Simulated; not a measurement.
**CaAl2Ge2: reading a single point**

```yaml
crystal:
  lattice:
    - [2.15399, 3.66876, -0.01420]
    - [-2.14373, 3.66284, -0.04545]
    - [0.05407, -0.05959, 7.33875]
  atoms:
    - { symbol: Ca, position: [0.99545, 0.97063, 0.00325] }
    - { symbol: Al, position: [0.30489, 0.37102, 0.63916] }
    - { symbol: Al, position: [0.67735, 0.64995, 0.35793] }
    - { symbol: Ge, position: [0.30850, 0.30383, 0.26967] }
    - { symbol: Ge, position: [0.68149, 0.66277, 0.74714] }
```

Method: PBEsol, no spin polarisation; PAW, plane waves to 420 eV, 5×5×3 Γ-centred mesh, gaussian occupations (width 0.0368 eV), atoms fixed.

Where is the largest force?

The largest is on Al3: 1.21 eV/Å, components (-0.50, -0.84, 0.70). It makes 145° with the line to a nearest neighbour, Ge4 at 2.43 Å, pointing away from it.

Is it stable against the elements?

-0.31 eV an atom against the elements' usual phases (free molecules for gases, crystals otherwise, with no correction for O₂ or N₂), so it is bound against them; other compounds may still compete. Relaxing would lower it.

Is the cell too large or too small?

The pressure is -3.8 GPa (compression positive), so with the atoms held at these fractions the cell would first shrink; the forces are large, so a full relaxation may end otherwise. The principal stresses -6.3, -3.8, -1.3 GPa differ, so its shape would change too.

Is there a gap?

It is a metal, with about 0.41 states/eV a cell as the mean within 0.25 eV of the Fermi level, mostly Ge p (61 %) and Al p (13 %).

Origin: a known structure type with other elements, at an estimated volume, so it need not be a known compound. Caveats: the k mesh is coarse if the cell is a metal.

Run time: the run behind this (5 atoms in its input) took 25 s on one thread (processor not recorded). Launch command: `dft run input.yaml --threads 1 --pin off --max-ram 2560MiB --backend cpu --events-out ev --progress --plain --runs-dir out`. The program was a development build.
